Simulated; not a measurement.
MgGe3N under compression: one row to predict

It was reached by relaxing an invented guess, and it needn't be the stable form of this composition.

The calculation used an electronic-structure code, DFT PBE, scalar-relativistic, plane waves, PAW. The final run on the 5-atom cell used 420 eV, a Γ-centred 12×12×4 mesh, 0.10 eV smearing and no spin polarisation.

```
CELL_PARAMETERS angstrom
3.57792 0.00000 0.00000
-1.78896 3.09857 0.00000
0.00000 0.00000 8.42914
ATOMIC_POSITIONS crystal
Mg 0.00000 0.00000 0.02664
Ge 0.33333 0.66667 0.30846
Ge 0.66667 0.33333 0.51027
Ge 0.00000 0.00000 0.69273
N 0.33333 0.66667 0.09291
```

The cell was set to several volumes, with shape and atoms relaxed at each where symmetry leaves them free. Pressure is positive in compression, and energies count from the lowest row. No row has a gap on its mesh.

| row | V (Å³/atom) | P (GPa) | ΔE (meV/atom) |
| --- | --- | --- | --- |
| 1 | 16.447 | 10.03 | 61.9 |
| 2 | 17.008 | ? | ? |
| 3 | 17.568 | 4.14 | 13.3 |
| 4 | 18.129 | 1.87 | 3.0 |
| 5 | 18.690 | -0.01 | 0.0 |
| 6 | 19.250 | -1.54 | 2.8 |
| 7 | 19.811 | -2.85 | 10.4 |
| 8 | 20.559 | -4.29 | 27.0 |

Question: Find B = −V·ΔP/ΔV from rows 4 and 6 and from rows 1 and 3, and from the two its slope B′ and its value B0 at zero pressure.

Answer: Rows 4 and 6 give −(18.129 + 19.250)/2 × (-1.54 − (1.87))/(19.250 − 18.129) = 56.9 GPa at a mean pressure of 0.17 GPa. Rows 1 and 3 give −(16.447 + 17.568)/2 × (4.14 − (10.03))/(17.568 − 16.447) = 89.4 GPa at a mean pressure of 7.08 GPa. So B′ = (89.4 − 56.9)/(7.08 − (0.17)) = 4.70 and B0 = 56.9 − 4.70 × (0.17) = 56.1 GPa. A third-order Birch–Murnaghan fit to all the energies gives B0 = 56.5 GPa and B′ = 5.4.

Question: Estimate the pressure and energy of row 2.

Answer: From row 5, V0 = 18.690 × (1 + (-0.01)/56.1) = 18.687 Å³/atom. Murnaghan's form P = (B0/B′)·[(V0/V)^B′ − 1] gives (56.1/4.70) × [(18.687/17.008)^4.70 − 1] = 6.64 GPa; the computed pressure is 6.85 GPa, so the estimate is off by -0.21 GPa. The work of compression from row 3, with the mean of the two pressures, gives ΔE = 13.3 + (6.64 + 4.14)/2 × (17.568 − 17.008)/160.2 × 1000 = 32.1 meV/atom (1 eV/Å³ = 160.2 GPa); the computed value is 32.4 meV/atom.

All volumes keep the k mesh of the relaxed cell. A later test with randomly moved atoms ended 3 meV/atom lower on a coarse mesh, in Cm at a loose tolerance, which is no clear verdict on its stability.

Wall times with 5 atoms in the input, where recorded: PBE cell relaxation (2 runs), 33 s to 3.8 min each; PBE fixed-volume relaxation (7 runs), 3 to 4.4 min each. They ran on one thread of Intel Xeon at 2.5 GHz (Skylake/Cascade Lake). Launch command: `dft run input.yaml --threads 1 --pin off --max-ram 2560MiB --backend cpu --events-out ev --progress --plain --runs-dir out`. Each time covers all that its run computed. The hosts were shared, so the times are rough. The program was a development build.
